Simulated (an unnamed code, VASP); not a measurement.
**One calculation of Si3S, two programs**

The input POSCAR:

```
Si3S
1.0
    0.0000000000      3.0516932979      3.0516932979
    3.0516932979      0.0000000000      3.0516932979
    3.0516932979      3.0516932979      0.0000000000
Si S
3 1
Direct
    0.5000000000      0.5000000000      0.5000000000
    0.2500000000      0.2500000000      0.2500000000
    0.7500000000      0.7500000000      0.7500000000
    0.0000000000      0.0000000000      0.0000000000
```

INCAR.step1

```
SYSTEM = Si3S
PREC     = Accurate       ! precision mode
ENCUT    = 600            ! plane-wave cutoff, eV
ISMEAR   = 0              ! smearing method
SIGMA    = 0.1            ! smearing width, eV
LREAL    = .False.        ! projectors in reciprocal space
LASPH    = .True.         ! aspherical terms in the spheres
NELM     = 100            ! most SCF steps
GGA      = PE             ! functional
ALGO     = Normal         ! electronic algorithm
EDIFF    = 1E-4           ! SCF threshold, eV
LWAVE    = .True.         ! write WAVECAR
LCHARG   = .False.        ! write CHGCAR
```

INCAR.step2

```
SYSTEM = Si3S
PREC     = Accurate       ! precision mode
ENCUT    = 600            ! plane-wave cutoff, eV
EDIFF    = 1E-7           ! SCF threshold, eV
ISMEAR   = 0              ! smearing method
SIGMA    = 0.1            ! smearing width, eV
LREAL    = .False.        ! projectors in reciprocal space
LASPH    = .True.         ! aspherical terms in the spheres
NELM     = 100            ! most SCF steps
ALGO     = Normal         ! electronic algorithm
ISIF     = 3              ! what is computed and relaxed
LWAVE    = .False.        ! write WAVECAR
LCHARG   = .False.        ! write CHGCAR
METAGGA  = R2SCAN         ! meta-GGA
LMIXTAU  = .True.       
IBRION   = 2              ! ionic algorithm
NSW      = 90             ! ionic steps
EDIFFG   = -0.04          ! ionic threshold
ISTART   = 1
```

The input KPOINTS:

```
regular mesh
0
Gamma
  6 6 6
  0 0 0
```

Input for the unnamed code:

```yaml
crystal:
  lattice:
    - [0.0, 3.0516932979, 3.0516932979]
    - [3.0516932979, 0.0, 3.0516932979]
    - [3.0516932979, 3.0516932979, 0.0]
  atoms:
    - { symbol: Si, position: [0.5, 0.5, 0.5] }
    - { symbol: Si, position: [0.25, 0.25, 0.25] }
    - { symbol: Si, position: [0.75, 0.75, 0.75] }
    - { symbol: S, position: [0.0, 0.0, 0.0] }
basis:
  ecutwfc: 500
kpoints:
  mp_grid: { grid: [6, 6, 6] }
hamiltonian:
  xc: r2scan
scf:
  occupations: { method: gaussian, width: 0.1 }
  lower_state_search: "off"
output:
  forces: true
  stress: true
  eigenvalues: true
relax:
  adjacent_minimum: "off"
  f_tol: 0.04
  max_steps: 70
  cell: { stress_tol: 0.4 }
```

Alike in both runs: task relaxation of cell and atoms; functional r2SCAN; k mesh 6 × 6 × 6; occupations gaussian, width 0.1 eV; no spin polarisation.

|  | VASP | unnamed code |
| --- | --- | --- |
| version | VASP 6.6.1 | unnamed code |
| potentials or method | VASP PAW PBE potentials, release 64 (Si, S) | scalar-relativistic, plane waves, PAW |
| plane-wave cutoff (eV) | 600 | 500 |
| valence electrons in the cell | 18 | 18 |

```tsv
	VASP	unnamed code	unnamed code less VASP
gap on the k mesh at the Fermi level, each at its own relaxed structure (eV)	none	none	-
relaxed volume (Å³/atom)	14.92	14.84	-0.071
relaxed cell length with the largest relative difference (Å)	4.386	4.379	-0.0070
energy change over the relaxation (meV/atom)	-7	-7	-0.2
```

A gap of «none» marks a metal or a gap that the smearing closes.

Caveats: the PAW data sets were made with another functional, which shifts forces and pressure a little (VASP).
